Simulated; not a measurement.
## EuO: relaxation

The command:

```bash
dft run input.yaml --threads 2 --pin off --max-ram 4096MiB --backend cpu --events-out ev --progress --plain --runs-dir out
```

The input file (plane waves):

```yaml
crystal:
  lattice:
    - [5.16802288, 2.58401144, 2.58401144]
    - [2.58401144, 5.16802288, 2.58401144]
    - [2.58401144, 2.58401144, 5.16802288]
  atoms:
    - { symbol: Eu, position: [0.0, 0.0, 0.0], spin: 7.0 }
    - { symbol: Eu, position: [0.5, 0.5, 0.5], spin: 7.0 }
    - { symbol: O, position: [0.25, 0.25, 0.25] }
    - { symbol: O, position: [0.75, 0.75, 0.75] }
kpoints:
  mp_grid: { grid: [6, 6, 6], shift: [0, 0, 0] }
magnetization:
  spin_polarized: true
scf:
  occupations: { method: fermi_dirac }
  lower_state_search: "off"
hamiltonian:
  pseudopotentials: { kind: paw }
  xc: r2scan
  hubbard:
    projectors: all-electron-ortho-atomic
    sites: [{ species: Eu, l: f, u_eff: 6.8 }]
basis:
  ecutwfc: 500
  fft_grid_basis: typed
relax:
  max_steps: 60
  cell: { p_target: 0.0 }
output:
  forces: true
  stress: true
  eigenvalues: true
  bader: true
  populations: true
  elf: true
  write_potential: true
  volumetric_format: npy
  dos:
    e_range: [-12, 8]
    de: 0.05
    projected: { site_lists: { Eu: [Eu], O: [O] } }
checkpoint:
  read: saved_state
```

Origin of the cell: a known structure type with other elements, at an estimated volume, so it need not be a known compound.

The smearing width isn't typed, so it takes its default of 0.1 eV.

The saved state is a converged single point of the same cell, with its larger moments on Eu1 up, Eu2 up.

Steps («new basis» is an SCF on plane waves selected anew at the same cell):

| step | ΔF (meV/atom) | max force component (eV/Å) | P (GPa) | volume (Å³) | SCF iterations | step was |
| --- | --- | --- | --- | --- | --- | --- |
| 1 | 0.0 | 0.000 | -1.03 | 69.01 | 10 | accepted |
| 2 | 0.1 | 0.000 | 1.40 | 67.32 | 8 | rejected |
| 3 | -0.7 | 0.000 | -0.03 | 68.29 | 14 | accepted |
| 4 | -0.6 | 0.000 | -0.03 | 68.29 | 7 | new basis |

Before:

Space group Fm-3m (No. 225); the run's cell has a = 6.330 Å, b = 6.330 Å, c = 6.330 Å, α = 33.56°, β = 33.56°, γ = 33.56°. Shortest distances: Eu–O 2.58 Å.

The relaxed structure.

Space group Fm-3m (No. 225); the run's cell has a = 6.307 Å, b = 6.307 Å, c = 6.307 Å, α = 33.56°, β = 33.56°, γ = 33.56°. Shortest distances: Eu–O 2.57 Å.

```yaml
crystal:
  lattice:
    - [5.14966, 2.57473, 2.57473]
    - [2.57473, 5.14966, 2.57473]
    - [2.57473, 2.57473, 5.14966]
  atoms:
    - { symbol: Eu, position: [0.00000, 0.00000, 0.00000] }
    - { symbol: Eu, position: [0.50000, 0.50000, 0.50000] }
    - { symbol: O, position: [0.25000, 0.25000, 0.25000] }
    - { symbol: O, position: [0.75000, 0.75000, 0.75000] }
```

- Free energy lowered by: 0.6 meV/atom
- Volume change: -1.06 %
- Final pressure: -0.03 GPa
- Relaxation steps listed: 4
- Gap on the mesh: 0.93 eV
- Site moments at the end (small spheres, which read low): Eu1 +6.8, Eu2 +6.8 μB
- Total moment: 14.00 μB

Caveats: no spin-orbit coupling, though heavy elements are present; the magnetic state was chosen at the start cell and may not be the lowest after relaxing; the relaxation held the start's symmetry, so the end may be a saddle point.

The run took 96 s on 2 threads of Arm Neoverse V1, with other jobs on the host, peak memory 1.1 GiB, from a saved density.
